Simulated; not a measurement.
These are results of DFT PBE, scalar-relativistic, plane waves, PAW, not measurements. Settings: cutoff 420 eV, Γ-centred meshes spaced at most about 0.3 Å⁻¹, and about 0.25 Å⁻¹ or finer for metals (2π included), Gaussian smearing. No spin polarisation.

All energies are static (0 K, no zero-point motion).

Question: Order these relaxed structures of Zn₂S by energy, lowest first, with the energy over the lowest of them.
A.

```
CELL_PARAMETERS angstrom
-3.23700 3.23700 2.50990
3.23700 -3.23700 2.50990
3.23700 3.23700 -2.50990
ATOMIC_POSITIONS crystal
Zn 0.63275 0.86725 0.50000
Zn 0.13276 0.63275 0.76551
Zn 0.36724 0.13276 0.50000
Zn 0.86725 0.36724 0.23449
S 0.00000 0.00000 0.00000
S 0.50000 0.50000 0.00000
```

B.

```
CELL_PARAMETERS angstrom
3.66548 0.00000 0.00000
0.00000 3.66548 0.00000
0.00000 0.00000 12.79099
ATOMIC_POSITIONS crystal
Zn 0.50000 0.00000 0.88791
Zn 0.00000 0.50000 0.11209
Zn 0.50000 0.00000 0.54502
Zn 0.00000 0.50000 0.45498
Zn 0.50000 0.00000 0.34323
Zn 0.00000 0.50000 0.65677
S 0.00000 0.00000 0.00000
S 0.50000 0.50000 0.22490
S 0.50000 0.50000 0.77510
```

C.

```
CELL_PARAMETERS angstrom
3.51188 0.00000 0.00000
0.00000 3.51188 0.00000
0.00000 0.00000 8.48374
ATOMIC_POSITIONS crystal
Zn 0.50000 0.00000 0.65484
Zn 0.00000 0.50000 0.34516
Zn 0.00000 0.50000 0.95705
Zn 0.50000 0.00000 0.04295
S 0.00000 0.50000 0.66655
S 0.50000 0.00000 0.33345
```

D.

```
CELL_PARAMETERS angstrom
3.55798 0.00000 0.00000
0.00000 3.55798 0.00000
0.00000 0.00000 8.68701
ATOMIC_POSITIONS crystal
Zn 0.00000 0.00000 0.00000
Zn 0.50000 0.50000 0.00000
Zn 0.50000 0.00000 0.37652
Zn 0.00000 0.50000 0.62348
S 0.50000 0.00000 0.66310
S 0.00000 0.50000 0.33690
```

Answer: B (0 meV/atom), C (126 meV/atom), D (206 meV/atom), A (484 meV/atom). Forms: B P-4m2; C P4/nmm; D P4/nmm; A I4/mcm. Counting S atoms around Zn (those within 1.25 times the shortest such distance or 1.15 times the sum of covalent radii, 1.27 where that leaves under three; a plus sign parts nearer from farther groups; the shortest distance is added where it exceeds 1.18 times the sum of covalent radii; a slash parts the counts of unlike sites): B has Zn 2/2 from 3.5 Å/4; C has Zn 1/4+1; D has Zn 4 from 3.4 Å/5; A has Zn 2. All come from invented guesses. The lowest form computed isn't among them: it has space group C2 (No. 5), 19.8 Å³/atom and lies 30 meV/atom below the best shown.

No dispersion correction is applied, so the spacing and binding between layers, chains or molecules are poorly described (P4/nmm at 18.3 Å³/atom), and this can change margins and order among such cells. Cells relaxed within their symmetry can be saddle points. Some structure types and database cells were kept out of the candidates from the start, so a known form may be missing.
